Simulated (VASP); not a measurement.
Input of a VASP 6.6.1 run:

INCAR

```
PREC = Accurate
ENCUT = 600
EDIFF = 1E-7
ISMEAR = -1
SIGMA = 0.05
LREAL = False
LASPH = True
NELM = 80
ALGO = Fast
ISIF = 3
LWAVE = False
LCHARG = False
GGA = B5
ALDAX = 1.0
AGGAX = 1.0
AGGAC = 1.0
ALDAC = 0.0
IBRION = 2
NSW = 60
EDIFFG = -0.005
```

The input KPOINTS:

```
Automatic mesh
0
Gamma
  7 7 3
```

POSCAR

```
CuPt
1.0
    2.7726100000      0.0000000000      0.0000000000
    0.0000000000      2.7726100000      0.0000000000
    0.0000000000      0.0000000000      7.1964000000
Cu Pt
2 2
Direct
    0.0000000000      0.5000000000      0.3897100000
    0.5000000000      0.0000000000      0.6102900000
    0.0000000000      0.5000000000      0.8575600000
    0.5000000000      0.0000000000      0.1424400000
```

Potentials or basis: VASP PAW PBE potentials, release 64 (Cu, Pt).

Run with:

```console
$ cat potpaw_PBE.64/Cu/POTCAR potpaw_PBE.64/Pt/POTCAR > POTCAR
$ mpirun -np 1 vasp_std > vasp.out
```

(1) What does it give for the space group after relaxing (to 0.05 Å)?

(2) What does it give for the band gap on the k mesh?

## Answers

(1) P4/nmm (No. 129).

(2) none (metal or under the smearing width).

The BLYP cell relaxation behind this (4 atoms in its input) took 11 min of wall time on one MPI rank of AMD EPYC 9R45 (Zen 5). The host was shared with other jobs, which can slow a run.
